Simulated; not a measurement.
Input

```yaml
crystal:
  lattice:
    - [2.3484326893, 0.0, 0.0]
    - [0.0, 2.3484326893, 0.0]
    - [0.0, 0.0, 2.3484326893]
  atoms:
    - { symbol: Cr, position: [0.0, 0.0, 0.0], spin: 1.5 }
hamiltonian:
  xc: r2scan
  pseudopotentials:
    kind: paw
    paw:
      Cr: "pseudopotentials/Cr.paw"
basis:
  ecutwfc: 500
  fft_grid_basis: typed
kpoints:
  mp_grid: { grid: [13, 13, 13], shift: [0, 0, 0] }
magnetization:
  spin_polarized: true
scf:
  occupations: { method: fermi_dirac, width: 0.05 }
relax:
  max_steps: 60
  f_tol: 0.01
  cell: {}
output:
  write_density: true
  write_potential: true
  elf: true
  volumetric_format: npy
```

and its output:

```
Engine: dft, x86_64-unknown-linux-gnu
Pseudopotentials: kind: paw
Pseudopotential: Cr, paw, valence charge 14, recommended cutoff 500 eV (meta_gga) 
Functional definition: r2SCAN
  parameter k0 = 0.174
  parameter k1 = 0.065
  parameter a1 = 4.9479
  exchange = r2scan_x(k0 = k0, k1 = k1, a1 = a1)
  correlation = r2scan_c
Crystal: 1 atoms, lattice volume = 12.952 Å³
Basis set: ecut = 500 eV, 341 PW (Γ), exchange–correlation on 72×72×72 points (64 copies of the dense FFT grid, shifted against one another)
Bands: 12, of which v1, the nominal top of the filled ones, is band 7 counted from 1 (6 counted from 0)
Symmetry: 48 space group operations
Space group: Pm-3m (ITA 221), of the structure as read, at distance tolerance 2.3e-5 Å
Magnetic group: BNS 221.92 (UNI 1594), of the structure as read, at distance tolerance 2.3e-5 Å
k-points: 84 of 2197
Non-local potential: Cr, projectors of the file, l = 0: 3, l = 1: 2, l = 2: 3, l = 3: 1
PAW form: soft (Blöchl's): semilocal exchange-correlation on the pseudo side does not see the compensation charge
PAW frozen core: Cr, regenerated for the run's functional (the file was generated under x = pbe(κ = 0.804, μ = 0.2195149727645171), c = pbe(β = 0.06672455060314922))
PAW one-centre angular grid: Cr, 590 points (default); XC on 160 Gauss nodes
Initial density: superposition of atomic densities (chi_scale 0.1, normalization cell)
Starting moments: Σ|m| = 1.5 μB on 1 of 1 site
Initial wavefunctions: pseudopotential atomic-orbital guess
Functional: x = r2scan, c = r2scan; τ floored in thin density (d = 2e-4 eV/Å³)
SCF iter   1: F=—  HF=-3382.443024 eV  |F-HF|=—  |Δ(HF+E_count)|=         —  Δρ=1.21e-1 (↑1.21e-1 ↓6.54e-2)  dr2=3.52e0  dr2_τ=1.74e-2  dr2_m=1.57e-1  M=0.951 μB ∫|m|=0.958 μB  β_m=0.82  ethr=3.10e-3  ⟨swp⟩=3.6  Hψ=9369  notcnv=0
Mixer restart at iter 1: flushing history
SCF iter   2: F=—  HF=-3381.268861 eV  |F-HF|=—  |Δ(HF+E_count)|=    1.17e0  Δρ=5.33e-2 (↑5.33e-2 ↓4.41e-2)  dr2=1.04e0  dr2_τ=1.12e-2  dr2_m=9.39e-3  M=0.869 μB ∫|m|=0.893 μB  β_m=0.96  ethr=3.10e-3  ⟨swp⟩=2.8  Hψ=5097  notcnv=0  defer=87  κ⁻¹=1.0e0(r=1)
SCF iter   3: F=—  HF=-3381.141253 eV  |F-HF|=—  |Δ(HF+E_count)|=   1.28e-1  Δρ=1.82e-2 (↑1.81e-2 ↓1.82e-2)  dr2=6.14e-2  dr2_τ=2.19e-3  dr2_m=6.47e-3  M=0.695 μB ∫|m|=0.750 μB  β_m=1.00  ethr=3.10e-3  ⟨swp⟩=2.8  Hψ=4387  notcnv=0  defer=87  κ⁻¹=4.1e-2(r=2)
SCF iter   4: F=—  HF=-3381.556899 eV  |F-HF|=—  |Δ(HF+E_count)|=         —  Δρ=6.66e-2 (↑6.66e-2 ↓6.07e-2)  dr2=4.13e-2  dr2_τ=1.59e-2  dr2_m=4.60e-1  M=0.027 μB ∫|m|=0.075 μB  β_m=1.00  ethr=4.38e-4  ⟨swp⟩=2.2  Hψ=3351  notcnv=0  defer=78
...
SCF 5 converged in 10 iterations: F = -3381.366806 eV  dr2 = 7.10e-13
relax step   5: F+E_penalty+E_count = -3381.36680571 eV  Δ(F+E_penalty+E_count) = +2.774e-4 eV  max|allowed force component| = 0.000e0 eV/Å  Δτ_max = 0.0000 Å  P = -0.026 GPa  Ω = 12.424 Å³  stress off target by 2.59e-2 GPa  SCF on the basis re-selected at this cell (its energy is not comparable with the rows above)  (10 SCF iters)
basis re-selected at this cell: Δ(F+E_penalty+E_count) = +2.774e-4 eV, ΔP = -0.022 GPa vs the last step (what re-selecting the basis moved, of the pressure what is left beyond the Pulay correction that the steps carried, after the strain that the cell walked since its last selection, with what the two solves' SCF thresholds leave and, on support functions, any second-order correction that the steps lacked; it is no measure of the basis error at this ecutwfc). This SCF's stress stands 2.59e-2 GPa from its target on what of the cell is left free (relax.cell.stress_tol is 5.00e-2 GPa) and its largest allowed force component is 0.00e0 eV/Å (relax.f_tol is 1.00e-2 eV/Å): within both
SCF converged after 10 iterations
Stability not checked: this state was not tested for a lower state beside it, because the mixer in use, unlike msr1, does not test its closes by its own steps (another_mixer; see scf.mixing.algorithm and scf.lower_state_search)
Magnetization: -0.0000 μB (7.0000 up, 7.0000 down)
Absolute magnetization: 0.0000 μB (∫|ρ↑−ρ↓|, with the PAW one-centre terms)
Spin contamination: 0.0000 ħ² per cell (⟨S²⟩ above its minimum at these occupations)
Per-site moments (μB) at R_I (Å): [(-5.8257164979308044e-8, 0.9553814860601009)]
Free energy (F): -3381.366806 eV
Harris-Foulkes:  -3381.366806 eV  (|F-HF|=0.00e0)
Internal energy: -3381.355231 eV  (E = F + TS)
E sigma→0 (E₀):  -3381.361019 eV
Entropy (-TS):   -0.011574 eV (-11.574 meV/atom)
Fermi energy:    17.912761 eV
--- Per-component energies (eV) ---
  E_band       = -180.609867
  E_kinetic    = 345.621326
  E_local      = -1305.940502  (includes V_loc(G=0)·N_el)
  E_nonlocal   = 82.024387
  E_hartree    = 568.193144
  E_xc         = -137.315349
  E_vxc        = -200.013600  (∫ρ·V_xc dr)
  E_paw        = -1204.925332  (= ΣΔE_a)
  E_vpaw       = -251.433760  (= ΣTr[D̂ρ^β])
  E_aug_tail   = 0.000212  (compensation charges beyond the density's cutoff)
  E_vtau       = 12.745741  (kinetic-family band-sum trace: ∫τ·v_τ [+ j·A + Jᵃ·Aᵃ] dr)
  E_ewald      = -1728.740791
  E_core_change = -0.272327  (= ΣΔE_core)
  E_smearing   = -0.011574  (= −TS)
  E_closure    = 0.000000  (closes the sum)
  Σ components = -3381.366806   (vs F -3381.366806, Δ=0.00e0)
--- Forces (eV/Å), atoms counted from 1 ---
  atom   1  Cr    -0.00000000     0.00000000     0.00000000
  max |Σ_I F_I| component: 2.47e-32 eV/Å
--- Stress (GPa, compression-positive) ---
       -0.025941      -0.000000       0.000000
       -0.000000      -0.025941       0.000000
        0.000000       0.000000      -0.025941
  P = ⅓ Tr σ = -0.0259 GPa (-0.259 kbar)
--- Band table (eV; the first three rows and the last of 168) ---
  k-point 0 ↑: bands = ["-56.7636", "-26.2120", "-26.2120", "-26.2120", "9.8876", "14.2608", "14.2608", "20.6754", "20.6754", "20.6754", "38.9002", "38.9002"]
  k-point 1 ↑: bands = ["-56.7529", "-26.2827", "-26.2061", "-26.2061", "10.0904", "14.3052", "14.4107", "20.5356", "20.5356", "20.6860", "37.0673", "39.2003"]
  k-point 2 ↑: bands = ["-56.7231", "-26.4765", "-26.1898", "-26.1898", "10.6693", "14.4299", "14.8386", "20.1631", "20.1631", "20.7154", "34.0719", "40.0563"]
  k-point 83 ↓: bands = ["-56.2297", "-27.0497", "-27.0472", "-27.0472", "14.7638", "14.8778", "14.8778", "21.6708", "21.6708", "29.4921", "32.0254", "33.0429"]
--- Relaxed structure (4 steps of the walk, 4 accepted, 1 SCFs on fresh bases) ---
  F+E_penalty+E_count = -3381.36680571 eV   max|allowed force component| = 0.000e0 eV/Å   (the final SCF, on the basis selected at the relaxed cell)
  cell:  # Å, volume = 12.4239 Å³
    - [2.3160763298426685, 2.246918268451775e-34, -6.419766481290787e-35]
    - [2.246918268451775e-34, 2.3160763298426685, 0.0]
    - [1.925929944387236e-34, 0.0, 2.3160763298426685]
  atoms:
    - { symbol: Cr, position: [0.0, 0.0, 0.0] }
```

Launched by

```sh
dft run input.yaml --threads 1 --pin off --max-ram 3584MiB --backend cpu --events-out ev --progress --plain --runs-dir out
```

On 1 thread of Intel(R) Xeon(R) Platinum 8259CL CPU @ 2.50GHz (Skylake/Cascade Lake) (shared host) this took about 44 s of wall time and 43 s of CPU time.
